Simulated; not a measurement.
# Li3F: from a trial structure to a relaxed crystal

Level of theory: DFT PBE, scalar-relativistic, plane waves, PAW. Cutoff 420 eV, Γ-centred k mesh, Gaussian smearing, no spin polarisation in the final step.

Li3F was placed on the anti-ReO3 structure type (Pm-3m, No. 221), with F in place of Re, Li in place of O, at a guessed volume.

```
CELL_PARAMETERS angstrom
3.90017 0.00000 0.00000
0.00000 3.90017 0.00000
0.00000 0.00000 3.90017
ATOMIC_POSITIONS crystal
Li 0.50000 0.00000 0.00000
Li 0.00000 0.50000 0.00000
Li 0.00000 0.00000 0.50000
F 0.00000 0.00000 0.00000
```

Cell and atoms relax at zero pressure; the relaxation can't lower the symmetry of the start.

Energies over the elements count from the elements' standard structures at the same level (F₂ as a molecule), with no empirical corrections.

**Question.** What does it relax into?

**Answer.** It keeps Pm-3m (No. 221). The result has the ReO3 structure. Conventional cell: a = 3.969 Å. Around Li lie 2 F at 1.98 Å; around F lie 6 Li at 1.98 Å.

```
Li F
1.0
     3.96929    0.00000    0.00000
     0.00000    3.96929    0.00000
     0.00000    0.00000    3.96929
Li F
3 1
Direct
  0.50000 0.00000 0.00000
  0.00000 0.50000 0.00000
  0.00000 0.00000 0.50000
  0.00000 0.00000 0.00000
```

**Question.** What are its volume, energy, density and gap?

**Answer.** The volume per atom is 15.63 Å³ and the density is 1.06 g/cm³. The energy over the elements is -1.25 eV/atom and the gap on the 12×12×12 mesh is 0 eV (a metal).

The final run used a 12×12×12 mesh on its 4-atom cell and 0.10 eV smearing. The k mesh leaves about 4 meV/atom of noise in metals. A structure relaxed within its symmetry needn't be a true minimum.

Cost: 2 runs of about 0.36 core-minutes in all, on Arm Neoverse V2 (shared hosts).